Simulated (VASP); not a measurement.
# MnAs (Pm-3m) in VASP: a series of runs, part 2 of 2

VASP 6.6.1. Earlier steps stand in the parts before.

### Step 4. Equation of state, r2SCAN, collinear spin, ferromagnetic start, 17.85 Å³/atom (volume scaled by 0.94)

Input file INCAR:

```
PREC = Accurate
ENCUT = 520
EDIFF = 1E-6
ISMEAR = -1
SIGMA = 0.05
LREAL = F
LASPH = T
NELM = 100
ALGO = Normal
ISIF = 2
LWAVE = F
LCHARG = F
ISPIN = 2
MAGMOM = 4 0
LORBIT = 11
LMAXMIX = 4
METAGGA = R2SCAN
LMIXTAU = T
```

Input file KPOINTS:

```
regular mesh
0
Gamma
  8 8 8
```

Input file POSCAR:

```
MnAs
1.0
    3.2929971462      0.0000000000      0.0000000000
    0.0000000000      3.2929971462      0.0000000000
    0.0000000000      0.0000000000      3.2929971462
Mn As
1 1
Direct
    0.0000000000      0.0000000000      0.0000000000
    0.5000000000      0.5000000000      0.5000000000
```

Potentials or basis: VASP PAW PBE potentials, release 64 (Mn_pv, As).

On the command line:

```
$ cat potpaw_PBE.64/Mn_pv/POTCAR potpaw_PBE.64/As/POTCAR > POTCAR
$ mpirun -np 1 vasp_std > vasp.out
```

OUTCAR:

```text
PREC = Accurate
   ENCUT = 520
   EDIFF = 1E-6
   ISMEAR = -1
   LREAL = F
   LASPH = T
   NELM = 100
   ISIF = 2
   ISPIN = 2
   LORBIT = 11
   METAGGA = R2SCAN

 Found     35 irreducible k-points:

 Following reciprocal coordinates:
            Coordinates               Weight
  0.000000  0.000000  0.000000      1.000000
  0.125000  0.000000  0.000000      6.000000
  0.250000  0.000000  0.000000      6.000000
  0.375000  0.000000  0.000000      6.000000
  0.500000  0.000000  0.000000      3.000000
  0.125000  0.125000  0.000000     12.000000
[... 305 lines left out ...]
  external PRESSURE =     -46.1907706 kB  Pullay stress =       0.0000000 kB

 VOLUME and BASIS-vectors are now :
 -----------------------------------------------------------------------------
  energy-cutoff  :      520.00
  volume of cell :       35.71
      direct lattice vectors                 reciprocal lattice vectors
     3.292997146  0.000000000  0.000000000     0.303674724  0.000000000  0.000000000
     0.000000000  3.292997146  0.000000000     0.000000000  0.303674724  0.000000000
     0.000000000  0.000000000  3.292997146     0.000000000  0.000000000  0.303674724

 POSITION                                       TOTAL-FORCE (eV/Angst)
 -----------------------------------------------------------------------------------
      0.00000      0.00000      0.00000         0.000000      0.000000      0.000000
      1.64650      1.64650      1.64650         0.000000      0.000000      0.000000
 -----------------------------------------------------------------------------------
    total drift:                                0.000000      0.000000      0.000000

  FREE ENERGIE OF THE ION-ELECTRON SYSTEM (eV)
  ---------------------------------------------------
  free  energy   TOTEN  =       -29.5755736113 eV

  energy  without entropy=      -29.5676549317  energy(sigma->0) =      -29.57161427

 total charge

# of ion       s       p       d       tot
------------------------------------------
    1        0.247   6.159   4.942  11.348
    2        1.286   1.444   0.038   2.767
--------------------------------------------------
tot          1.533   7.602   4.980  14.115

 magnetization (x)

# of ion       s       p       d       tot
------------------------------------------
    1        0.038   0.032   3.961   4.031
    2        0.021  -0.272   0.002  -0.248
--------------------------------------------------
tot          0.060  -0.240   3.963   3.783
```

OSZICAR:

```text
N       E                     dE             d eps       ncg     rms          rms(c)
DAV:   1     0.107074922459E+03    0.10707E+03   -0.10718E+04  2140   0.129E+03
DAV:   2    -0.292528867630E+02   -0.13633E+03   -0.13111E+03  2233   0.326E+02
DAV:   3    -0.337634971944E+02   -0.45106E+01   -0.44657E+01  2548   0.663E+01
DAV:   4    -0.338137955638E+02   -0.50298E-01   -0.50272E-01  2317   0.692E+00
DAV:   5    -0.338146561221E+02   -0.86056E-03   -0.86055E-03  2548   0.933E-01    0.108E+01
DAV:   6    -0.307849906111E+02    0.30297E+01   -0.19123E+01  2163   0.618E+01    0.177E+01
DAV:   7    -0.294474424081E+02    0.13375E+01   -0.47828E+00  2163   0.343E+01    0.535E+00
DAV:   8    -0.295649273181E+02   -0.11748E+00   -0.28118E-01  2240   0.497E+00    0.300E+00
DAV:   9    -0.295281333968E+02    0.36794E-01   -0.14995E-01  2195   0.415E+00    0.215E+00
DAV:  10    -0.295700158940E+02   -0.41882E-01   -0.34971E-02  2198   0.219E+00    0.801E-01
DAV:  11    -0.295746009760E+02   -0.45851E-02   -0.40709E-03  2243   0.663E-01    0.276E-01
DAV:  12    -0.295754525298E+02   -0.85155E-03   -0.11710E-03  2191   0.313E-01    0.791E-02
DAV:  13    -0.295754557530E+02   -0.32231E-05   -0.21465E-04  2383   0.123E-01    0.471E-02
DAV:  14    -0.295755730261E+02   -0.11727E-03   -0.62209E-05  2205   0.793E-02    0.150E-02
DAV:  15    -0.295755736113E+02   -0.58524E-06   -0.93534E-06  2268   0.242E-02
   1 F= -.29575574E+02 E0= -.29571614E+02  d E =-.791868E-02  mag=     3.8114
```

Run time: 48 s. Hardware: 1 thread of Intel Xeon Platinum 8488C (Sapphire Rapids), shared host; peak memory 0.17 GiB.

Results:

```yaml
Free_energy: -29.5756 eV
Pressure: -4.6 GPa
Band_gap_on_the_k_mesh: none (metal or under the smearing width)
Net_moment: 3.81 μB per cell
Site_moments: Mn +4.03; As -0.25 μB
Valence_electrons_inside_the_program's_atomic_spheres: Mn 11.35; As 2.77
```

Caveat: the PAW data sets were made with another functional, which shifts forces and pressure a little; a cell with one magnetic atom can't hold antiferromagnetic order, which such compounds often take.

### Step 5. Equation of state, r2SCAN, collinear spin, ferromagnetic start, 18.23 Å³/atom (volume scaled by 0.96)

Input file INCAR:

```
SYSTEM = MnAs
PREC = Accurate
ENCUT = 520
EDIFF = 1E-7
ISMEAR = -1
SIGMA = 0.05
LREAL = .FALSE.
LASPH = .TRUE.
NELM = 150
ALGO = Normal
ISIF = 2
LWAVE = .FALSE.
LCHARG = .FALSE.
ISPIN = 2
MAGMOM = 4 0
LORBIT = 11
LMAXMIX = 4
METAGGA = R2SCAN
LMIXTAU = .TRUE.
```

Input file KPOINTS:

```
regular mesh
0
G
  8 8 8
  0 0 0
```

Input file POSCAR:

```
MnAs
1.0
    3.3161880310      0.0000000000      0.0000000000
    0.0000000000      3.3161880310      0.0000000000
    0.0000000000      0.0000000000      3.3161880310
Mn As
1 1
Direct
    0.0000000000      0.0000000000      0.0000000000
    0.5000000000      0.5000000000      0.5000000000
```

On the command line:

```
$ cat potpaw_PBE.64/Mn_pv/POTCAR potpaw_PBE.64/As/POTCAR > POTCAR
$ mpirun -np 1 vasp_std > vasp.out
```

Run time: 2.1 min. Hardware: 1 thread of Intel Xeon Platinum 8488C (Sapphire Rapids), shared host; peak memory 0.2 GiB.

Results (log left out):

```
Free energy                                           : -29.5516 eV
Pressure                                              : -5.6 GPa
Band gap on the k mesh                                : none (metal or under the smearing width)
Net moment                                            : 3.86 μB per cell
Site moments                                          : Mn +4.07; As -0.25 μB
Valence electrons inside the program's atomic spheres : Mn 11.33; As 2.76
```

Caveat: the PAW data sets were made with another functional, which shifts forces and pressure a little; a cell with one magnetic atom can't hold antiferromagnetic order, which such compounds often take.

### Step 6. Equation of state, r2SCAN, collinear spin, ferromagnetic start, 18.61 Å³/atom (volume scaled by 0.98)

Input file INCAR:

```
SYSTEM = MnAs
PREC     = Accurate       ! precision mode
ENCUT    = 520            ! plane-wave cutoff, eV
EDIFF    = 1E-7           ! SCF threshold, eV
ISMEAR   = -1             ! smearing method
SIGMA    = 0.05           ! smearing width, eV
LREAL    = .FALSE.        ! projectors in reciprocal space
LASPH    = .TRUE.         ! aspherical terms in the spheres
NELM     = 120            ! most SCF steps
ALGO     = Normal         ! electronic algorithm
ISIF     = 2              ! what is computed and relaxed
LWAVE    = .FALSE.        ! write WAVECAR
LCHARG   = .FALSE.        ! write CHGCAR
ISPIN    = 2              ! spin polarisation
MAGMOM   = 4 0            ! initial moments
LORBIT   = 11             ! projections on sites
LMAXMIX  = 4              ! l up to which the mixer works
METAGGA  = R2SCAN         ! meta-GGA
LMIXTAU  = .TRUE.
```

KPOINTS is that of step 5.

Input file POSCAR:

```
MnAs
1.0
    3.3390590160      0.0000000000      0.0000000000
    0.0000000000      3.3390590160      0.0000000000
    0.0000000000      0.0000000000      3.3390590160
Mn As
1 1
Direct
    0.0000000000      0.0000000000      0.0000000000
    0.5000000000      0.5000000000      0.5000000000
```

Potentials or basis: VASP PAW PBE potentials, release 64 (Mn_pv, As).

On the command line:

```
$ cat potpaw_PBE.64/Mn_pv/POTCAR potpaw_PBE.64/As/POTCAR > POTCAR
$ mpirun -np 1 vasp_std > vasp.out
```

Run time: 2.2 min. Hardware: 1 thread of Intel Xeon Platinum 8488C (Sapphire Rapids), shared host; peak memory 0.2 GiB.

Results (log left out):

| Property | Result |
| --- | --- |
| Free energy | -29.5230 eV |
| Pressure | -6.4 GPa |
| Band gap on the k mesh | none (metal or under the smearing width) |
| Net moment | 3.90 μB per cell |
| Site moments | Mn +4.12; As -0.26 μB |
| Valence electrons inside the program's atomic spheres | Mn 11.31; As 2.75 |

Caveat: the PAW data sets were made with another functional, which shifts forces and pressure a little; a cell with one magnetic atom can't hold antiferromagnetic order, which such compounds often take.

### Step 7. Equation of state, r2SCAN, collinear spin, ferromagnetic start, 19.37 Å³/atom (volume scaled by 1.02)

Input file INCAR:

```
SYSTEM = MnAs
ALGO = Normal
EDIFF = 1E-6
ENCUT = 520
ISIF = 2
ISMEAR = -1
ISPIN = 2
LASPH = .TRUE.
LCHARG = .FALSE.
LMAXMIX = 4
LMIXTAU = .TRUE.
LORBIT = 11
LREAL = .FALSE.
LWAVE = .FALSE.
MAGMOM = 4 0
METAGGA = R2SCAN
NELM = 120
PREC = Accurate
SIGMA = 0.05
```

Input file KPOINTS:

```
k-points
0
G
  8 8 8
  0 0 0
```

Input file POSCAR:

```
MnAs
1.0
    3.3838839489      0.0000000000      0.0000000000
    0.0000000000      3.3838839489      0.0000000000
    0.0000000000      0.0000000000      3.3838839489
Mn As
1 1
Direct
    0.0000000000      0.0000000000      0.0000000000
    0.5000000000      0.5000000000      0.5000000000
```

On the command line:

```
$ cat potpaw_PBE.64/Mn_pv/POTCAR potpaw_PBE.64/As/POTCAR > POTCAR
$ mpirun -np 1 vasp_std > vasp.out
```

Wall time 2 min (1 thread of Intel Xeon Platinum 8488C (Sapphire Rapids), shared host); peak memory 0.19 GiB.

The run converged. Its results:

```
Free energy                                           : -29.4543 eV
Pressure                                              : -8.0 GPa
Band gap on the k mesh                                : none (metal or under the smearing width)
Net moment                                            : 3.97 μB per cell
Site moments                                          : Mn +4.19; As -0.26 μB
Valence electrons inside the program's atomic spheres : Mn 11.28; As 2.73
```

Caveat: the PAW data sets were made with another functional, which shifts forces and pressure a little; a cell with one magnetic atom can't hold antiferromagnetic order, which such compounds often take.

### Step 8. Equation of state, r2SCAN, collinear spin, ferromagnetic start, 19.75 Å³/atom (volume scaled by 1.04)

Input file INCAR:

```
SYSTEM = MnAs
PREC = Accurate
ENCUT = 520
EDIFF = 1E-6
ISMEAR = -1
SIGMA = 0.05
LREAL = .FALSE.
LASPH = .TRUE.
NELM = 150
ALGO = Normal
ISIF = 2
LWAVE = .FALSE.
LCHARG = .FALSE.
ISPIN = 2
MAGMOM = 4 0
LORBIT = 11
LMAXMIX = 4
METAGGA = R2SCAN
LMIXTAU = .TRUE.
```

Input file KPOINTS:

```
Automatic mesh
0
G
  8 8 8
  0 0 0
```

Input file POSCAR:

```
MnAs
1.0
    3.4058578370      0.0000000000      0.0000000000
    0.0000000000      3.4058578370      0.0000000000
    0.0000000000      0.0000000000      3.4058578370
Mn As
1 1
Direct
    0.0000000000      0.0000000000      0.0000000000
    0.5000000000      0.5000000000      0.5000000000
```

On the command line:

```
$ cat potpaw_PBE.64/Mn_pv/POTCAR potpaw_PBE.64/As/POTCAR > POTCAR
$ mpirun -np 1 vasp_std > vasp.out
```

Run time: 1.9 min. Hardware: 1 thread of Intel Xeon Platinum 8488C (Sapphire Rapids), shared host; peak memory 0.2 GiB.

Results (log left out):

```
Free energy                                           : -29.4146 eV
Pressure                                              : -8.7 GPa
Band gap on the k mesh                                : none (metal or under the smearing width)
Net moment                                            : 4.01 μB per cell
Site moments                                          : Mn +4.22; As -0.26 μB
Valence electrons inside the program's atomic spheres : Mn 11.27; As 2.73
```

Caveat: the PAW data sets were made with another functional, which shifts forces and pressure a little; a cell with one magnetic atom can't hold antiferromagnetic order, which such compounds often take.

### Step 9. Equation of state, r2SCAN, collinear spin, ferromagnetic start, 20.13 Å³/atom (volume scaled by 1.06)

Input file INCAR:

```
SYSTEM = MnAs
ALGO     = Normal         ! electronic algorithm
EDIFF    = 1E-7           ! SCF threshold, eV
ENCUT    = 520            ! plane-wave cutoff, eV
ISIF     = 2              ! what is computed and relaxed
ISMEAR   = -1             ! smearing method
ISPIN    = 2              ! spin polarisation
LASPH    = .True.         ! aspherical terms in the spheres
LCHARG   = .False.        ! write CHGCAR
LMAXMIX  = 4              ! l up to which the mixer works
LMIXTAU  = .True.       
LORBIT   = 11             ! projections on sites
LREAL    = .False.        ! projectors in reciprocal space
LWAVE    = .False.        ! write WAVECAR
MAGMOM   = 4 0            ! initial moments
METAGGA  = R2SCAN         ! meta-GGA
NELM     = 100            ! most SCF steps
PREC     = Accurate       ! precision mode
SIGMA    = 0.05           ! smearing width, eV
```

Input file KPOINTS:

```
k-points
0
Gamma
  8 8 8
  0 0 0
```

Input file POSCAR:

```
MnAs
1.0
    3.4275517840      0.0000000000      0.0000000000
    0.0000000000      3.4275517840      0.0000000000
    0.0000000000      0.0000000000      3.4275517840
Mn As
1 1
Direct
    0.0000000000      0.0000000000      0.0000000000
    0.5000000000      0.5000000000      0.5000000000
```

Potentials or basis: VASP PAW PBE potentials, release 64 (Mn_pv, As).

On the command line:

```
$ cat potpaw_PBE.64/Mn_pv/POTCAR potpaw_PBE.64/As/POTCAR > POTCAR
$ mpirun -np 1 vasp_std > vasp.out
```

It took 2 min on 1 thread of Intel Xeon Platinum 8488C (Sapphire Rapids), shared host; peak memory 0.2 GiB.

Results (log left out):

```
Free energy                                           : -29.3718 eV
Pressure                                              : -9.3 GPa
Band gap on the k mesh                                : none (metal or under the smearing width)
Net moment                                            : 4.03 μB per cell
Site moments                                          : Mn +4.25; As -0.27 μB
Valence electrons inside the program's atomic spheres : Mn 11.25; As 2.72
```

Caveat: the PAW data sets were made with another functional, which shifts forces and pressure a little; a cell with one magnetic atom can't hold antiferromagnetic order, which such compounds often take.

### Step 10. Equation of state, r2SCAN, collinear spin, ferromagnetic start

This step only gathers the single runs of the series.

Results:

| Item | Value |
| --- | --- |
| Equilibrium volume | 16.40 Å³/atom (rough: see the caveat) |
| Bulk modulus | 61 GPa (rough) |

Energy against volume, from the lowest point:
| volume (Å³/atom) | energy (meV/atom) |
| --- | --- |
| 17.854 | 0.00 |
| 18.234 | 11.99 |
| 18.614 | 26.29 |
| 18.994 | 42.53 |
| 19.374 | 60.65 |
| 19.754 | 80.49 |
| 20.134 | 101.89 |

Caveat: the minimum lies near or beyond the end of the volumes run; the PAW data sets were made with another functional, which shifts forces and pressure a little.

### Step 11. For comparison

An earlier run on the cell as given: functional PBE; potentials or basis VASP PAW PBE potentials, release 64 (Mn_pv, As); cutoff 520 eV; k mesh 8 × 8 × 8; occupations fermi-dirac, width 0.05 eV; collinear spin, ferromagnetic start; starting moments [4.0, 0.0] μB.

* Pressure: -10.2 GPa
* Band gap on the k mesh: none (metal or under the smearing width)
* Net moment: 3.68 μB per cell
* Site moments: Mn +3.79; As -0.18 μB
* Valence electrons inside the program's atomic spheres: Mn 11.33; As 2.67

### Step 12. Summary

```csv
task,level,potentials or basis,spin,U,cell,k mesh,cutoff (eV),smearing,supercell matrix,LDAUTYPE,hund's J,gap on the mesh (eV),pressure (GPa),moment (μB)
electric field gradients,PBE+D2+U,"VASP PAW PBE potentials, release 54 (Mn, As)","collinear, antiferromagnetic start",Mn d U = 4.5 eV,as given,8 × 8 × 4,500,fermi-dirac 0.05 eV,"[1, 0, 0, 0, 1, 0, 0, 0, 2]",-,-,none,-1.1,0.00
band structure,PBE+TS-HI+U,"VASP PAW PBE potentials, release 64 (Mn_pv, As)","collinear, antiferromagnetic start","Mn d U = 5 eV, J = 0.9 eV",volume scaled by 0.8,7 × 7 × 7,520,gaussian 0.05 eV,"[0, 1, 1, 1, 0, 1, 1, 1, 0]",1,0.9,-,-,0.00
equation of state,r2SCAN,"VASP PAW PBE potentials, release 64 (Mn_pv, As)","collinear, ferromagnetic start",-,as given,8 × 8 × 8,520,fermi-dirac 0.05 eV,-,-,-,-,-,-
single point,PBE,"VASP PAW PBE potentials, release 64 (Mn_pv, As)","collinear, ferromagnetic start",-,as given,8 × 8 × 8,520,fermi-dirac 0.05 eV,-,-,-,none,-10.2,3.68
```

Caveats: pairwise dispersion overbinds metals, which lowers pressure and volume (some runs); the U is typed as a test and isn't derived for this compound (some runs); atom-pairwise D2, TS and ULG terms overbind metals (some runs); the minimum lies near or beyond the end of the volumes run (some runs); the PAW data sets were made with another functional, which shifts forces and pressure a little (some runs); a cell with one magnetic atom can't hold antiferromagnetic order, which such compounds often take (some runs).

Total energies depend on the potentials used, so only differences within one code and one set of settings carry meaning.
